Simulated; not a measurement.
A crystal relaxed with r2SCAN in a plane-wave code has space group P3m1 (No. 156) and a = 2.728 Å, c = 9.466 Å.

```json
{"atom": "B", "site": "1b", "x": "0.3333", "y": "0.6667", "z": "0.0327"}
{"atom": "B", "site": "1b", "x": "0.3333", "y": "0.6667", "z": "0.4750"}
{"atom": "B", "site": "1c", "x": "0.6667", "y": "0.3333", "z": "0.2542"}
{"atom": "Sc", "site": "1c", "x": "0.6667", "y": "0.3333", "z": "0.7526"}
{"atom": "Xx", "site": "1b", "x": "0.3333", "y": "0.6667", "z": "0.1998"}
{"atom": "Xx", "site": "1b", "x": "0.3333", "y": "0.6667", "z": "0.6359"}
{"atom": "Xx", "site": "1c", "x": "0.6667", "y": "0.3333", "z": "0.4203"}
{"atom": "Xx", "site": "1c", "x": "0.6667", "y": "0.3333", "z": "0.9794"}
```

With r2SCAN the valence top lies at A and the conduction bottom at M, 1.83 eV higher; the smallest vertical gap, at K, is 2.25 eV. HSE06 gives an indirect gap of 2.67 eV, from A to M; the least direct gap is 3.06 eV at K. Meshes: r2SCAN 12×12×4, HSE06 6×6×2. r2SCAN's ε∞ is 6.5 along x and y, 6.2 along z.

Q: Which element is Xx?
A. As
B. Bi
C. Sb
D. N

A: D. Xx is N: ScB₃N₄ as one 8-atom ordering (P3m1) on the wurtzite lattice. Around B lie 4 N at 1.58–1.65 Å; around B lie 4 N at 1.52–1.66 Å; around B lie 4 N at 1.57–1.66 Å; around Sc lie 4 N at 1.92–2.15 Å; around N lie 4 B at 1.58–1.66 Å; around N lie 1 B at 1.52 Å and 3 Sc at 1.92 Å; around N lie 4 B at 1.57–1.66 Å; around N lie 3 B at 1.65 Å and 1 Sc at 2.15 Å.

No spin polarisation and no zero-point or thermal motion; the cell was built from a prototype and may be hypothetical.

The meshes of the hybrids are coarse, so their gaps aren't converged to the digits shown.

Run times: 7 timed runs behind this (inputs of 8 atoms) needed 4.5 to 70 s of wall time each (median 35 s), on 4 threads of Arm Neoverse V2. Among them: r2SCAN single point, 8.5 s; r2SCAN relaxation, 31 s; HSE06 single point, 35 s. Launch command: `dft run input.yaml --threads 4 --pin off --max-ram 6451MiB --backend cpu --events-out ev --progress --plain --runs-dir out`. Each time covers all that its run computed. The hosts were shared, and the program was a development build.
